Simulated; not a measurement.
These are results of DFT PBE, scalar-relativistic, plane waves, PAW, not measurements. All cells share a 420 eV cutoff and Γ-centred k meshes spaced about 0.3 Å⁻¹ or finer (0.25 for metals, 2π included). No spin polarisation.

Relaxed structures of RuW2, with energies over the first row. Coordination counts all near atoms (those within 1.25 times the shortest distance at each site; a plus sign parts nearer from farther groups; a slash parts the counts of unlike sites).

| # | form | sites | V (Å³/atom) | coordination | ΔE (meV/atom) |
| --- | --- | --- | --- | --- | --- |
| 1 | P4/nmm | Ru 2c; W 2c, 2c | 15.7 | Ru 4+10, W 14/8+6 | 0 |
| 2 | Immm | Ru 2a; W 4i | 15.5 | Ru 12, W 12 | 92 |
| 3 | 2H molybdenite type, P6_3/mmc | Ru 2c; W 4f | 15.5 | Ru 12, W 12 | 92 |
| 4 | P-3m1 | Ru 1a; W 2d | 15.5 | Ru 12, W 12 | 95 |
| 5 | MoSi2 (C11b) type, I4/mmm | Ru 2a; W 4e | 15.6 | Ru 8+6, W 8+6 | 137 |

A further structure, relaxed alike:

```cif
data_structure
_symmetry_space_group_name_H-M 'P 1'
_symmetry_Int_Tables_number 1
_cell_length_a 4.4198
_cell_length_b 4.4198
_cell_length_c 2.7535
_cell_angle_alpha 90.000
_cell_angle_beta 90.000
_cell_angle_gamma 120.000
_cell_volume 46.58
loop_
_atom_site_label
_atom_site_type_symbol
_atom_site_fract_x
_atom_site_fract_y
_atom_site_fract_z
_atom_site_occupancy
Ru1 Ru 0.00000 0.00000 0.00000 1
W1 W 0.66667 0.33333 0.64652 1
W2 W 0.33333 0.66667 0.35348 1
```

Problem. Place it among the others.

Solution. It falls between rows 4 and 5, 121 meV/atom above row 1, with space group P-3m1 (No. 164) and 15.5 Å³/atom. Counting all near atoms, this cell has Ru 8+6, W 8+6 and row 1 has Ru 4+10, W 14/8+6. Ru is surrounded by 6 W at 2.73 Å, 2 Ru at 2.75 Å and 6 W at 3.11 Å; W is surrounded by 5 W at 2.68–2.75 Å, 3 Ru at 2.73 Å, 3 Ru at 3.11 Å and 3 W at 3.21 Å.

Even the lowest cell shown lies +0.12 eV/atom against the elements' standard structures at this level. For metals, differences of a few meV/atom aren't resolved. Spin–orbit coupling, which can matter for W, is left out. Trial moments fell under 0.15 μB along the way in P4/nmm, Immm, P6_3/mmc, P-3m1 and I4/mmm; another start might hold them. Row 1 has imaginary phonons (to 45i cm⁻¹ on its k mesh, which matters in a metal), so it may be a saddle point. A kick in its own cell came back all the same. Other cells relaxed within their symmetry can be saddle points. Some structure types and database cells were kept out of the candidates from the start, so a known form may be missing.

Wall times, where recorded: PBE single point (6 runs, 3 to 6 atoms), 13 to 45 s each on one thread; PBE cell relaxation (6 runs, 3 to 6 atoms), 70 s to 8.2 min each on one thread; PBE phonon run, 11 min on 3 threads. They ran on Intel Xeon at 2.5 GHz (Skylake/Cascade Lake). Launch command of the longest: `dft run input.yaml --threads 3 --pin off --max-ram 7680MiB --backend cpu --events-out ev --progress --plain --runs-dir out`. The times give a sense of scale, and aren't a controlled comparison. The hosts were shared, so the times are rough. The program was a development build.
